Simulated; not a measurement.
The cell below belongs to a search over invented structures; it isn't taken from experiment.

Input and command of a plane-wave DFT calculation:

```yaml
crystal:
  lattice:
    - [0.0, 5.6122086, 5.6122086]
    - [5.6122086, 0.0, 5.6122086]
    - [5.6122086, 5.6122086, 0.0]
  atoms:
    - { symbol: Ba, position: [0.5, 0.5, 0.5] }
    - { symbol: Ga, position: [0.75, 0.75, 0.75] }
    - { symbol: Ga, position: [0.11401671, 0.65794986, 0.11401671] }
    - { symbol: Ga, position: [0.11401671, 0.11401671, 0.11401671] }
    - { symbol: Ga, position: [0.65794986, 0.11401671, 0.11401671] }
    - { symbol: Ga, position: [0.11401671, 0.11401671, 0.65794986] }
    - { symbol: Sb, position: [0.88598329, 0.88598329, 0.34205014] }
    - { symbol: Sb, position: [0.88598329, 0.88598329, 0.88598329] }
    - { symbol: Sb, position: [0.34205014, 0.88598329, 0.88598329] }
    - { symbol: Sb, position: [0.88598329, 0.34205014, 0.88598329] }
    - { symbol: Sb, position: [0.25, 0.25, 0.25] }
basis:
  ecutwfc: 420
kpoints:
  mp_grid: { grid: [4, 4, 4] }
hamiltonian:
  xc: pbe
scf:
  occupations: { method: gaussian, width: 0.1 }
  lower_state_search: "off"
output:
  forces: true
  stress: true
  eigenvalues: true
relax:
  adjacent_minimum: "off"
  f_tol: 0.04
  max_steps: 70
  cell: { stress_tol: 0.4 }
```

```bash
dft run input.yaml --threads 1 --pin off --max-ram 2560MiB --backend cpu --events-out ev --progress --plain --runs-dir out
```

Processor: Intel(R) Xeon(R) Platinum 8559C (Emerald Rapids), 1 thread, on a host shared with other jobs.

Q: How long does it run, and how much memory does it take?

A: About 72 s, peak memory 0.81 GiB. It solves 90 bands at 8 k points (after reduction by symmetry) with about 7631 plane waves (on the last cell), in 36 SCF iterations over 5 ionic steps.
